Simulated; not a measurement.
Relaxing silicon (simple cubic)

Theory: DFT, LDA (PW92), plane waves (420 eV) with PAW, scalar-relativistic. (PAW data from PBE, frozen cores regenerated.)

k-point mesh 12×12×12, Fermi-Dirac smearing 0.1 eV, no spin polarisation. Cell and atoms relax.

Starting structure:

```yaml
crystal:
  lattice:
    - [2.53117, 0.00000, 0.00000]
    - [0.00000, 2.53117, 0.00000]
    - [0.00000, 0.00000, 2.53117]
  atoms:
    - { symbol: Si, position: [0.00000, 0.00000, 0.00000] }
```

**Question.** What cell does the relaxation end in?

**Answer.** Pm-3m with a = 2.500 Å; 15.62 Å³ per atom against 16.22 at the start (-3.7 %).

**Question.** How much energy does the relaxation gain?

**Answer.** 7.4 meV per atom.

Path of the relaxation (the plane waves are chosen anew near the end, which can shift the energy a little):

| step | E − E(final) (meV/atom) | V (Å³/atom) | P (GPa) | max force (eV/Å) |
| --- | --- | --- | --- | --- |
| 0 | 7.40 | 16.217 | -3.81 | 0.000 |
| 1 | 0.26 | 15.742 | -0.87 | 0.000 |
| 2 | -0.12 | 15.607 | 0.06 | 0.000 |
| 3 | -0.12 | 15.616 | 0.00 | 0.000 |
| 4 | 0.00 | 15.616 | -0.01 | 0.000 |

Cost: the run behind this took 1.5 s of wall time on 2 threads (processor not recorded). The program was a development build.
